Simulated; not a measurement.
All numbers below come from DFT PBE, scalar-relativistic, plane waves, PAW. All cells share a 420 eV cutoff and Γ-centred k meshes spaced at most about 0.3 Å⁻¹ (about 0.25 or finer for metals, 2π included). Spin is collinear.

Temperature and zero-point effects are left out.

Compare these two cells of FeSb, each relaxed at this level.

A. (parallel moments up to 2.5 μB)

```
Fe Sb
1.0
     3.17607    0.00000    0.00000
     0.00000    3.17607    0.00000
     0.00000    0.00000    7.86370
Fe Sb
2 2
Direct
  0.00000 0.50000 0.57359
  0.50000 0.00000 0.42641
  0.00000 0.50000 0.21500
  0.50000 0.00000 0.78500
```

B. (parallel moments up to 1.4 μB)

```
Sb Fe
1.0
     4.02609    0.00000    0.00000
    -2.01305    3.48670    0.00000
     0.00000    0.00000    5.00416
Sb Fe
2 2
Direct
  0.33333 0.66667 0.25000
  0.66667 0.33333 0.75000
  0.00000 0.00000 0.00000
  0.00000 0.00000 0.50000
```

Problem. Which form is favoured at zero pressure, and by what margin per atom?

Solution. B is lower, by 62 meV/atom. A has space group P4/nmm (No. 129), 19.8 Å³/atom and no gap on its mesh; B has the nickel arsenide type, space group P6_3/mmc (No. 194), 17.6 Å³/atom and no gap. Counting Sb atoms around Fe (those within 1.25 times the shortest such distance or 1.15 times the sum of covalent radii), A has Fe 5 and B has Fe 6. Even the lower one lies +0.03 eV/atom against the reference forms of the elements (uncorrected), so neither is stable at this level. Origin: A, invented; B, reached from a cell as deposited in COD, among other starts. The lowest form computed is the arrangement of B with opposed moments near 1.7 μB (Cmcm), 21 meV/atom below it.

No dispersion correction is applied, so the spacing and binding between layers, chains or molecules are poorly described (P4/nmm), and this can change margins and order among such cells. These runs have no spin–orbit coupling, which can matter for Sb. Another magnetic order may lie lower. Cells relaxed within their symmetry can be saddle points. Some structure types and database cells were kept out of the candidates from the start, so a known form may be missing.
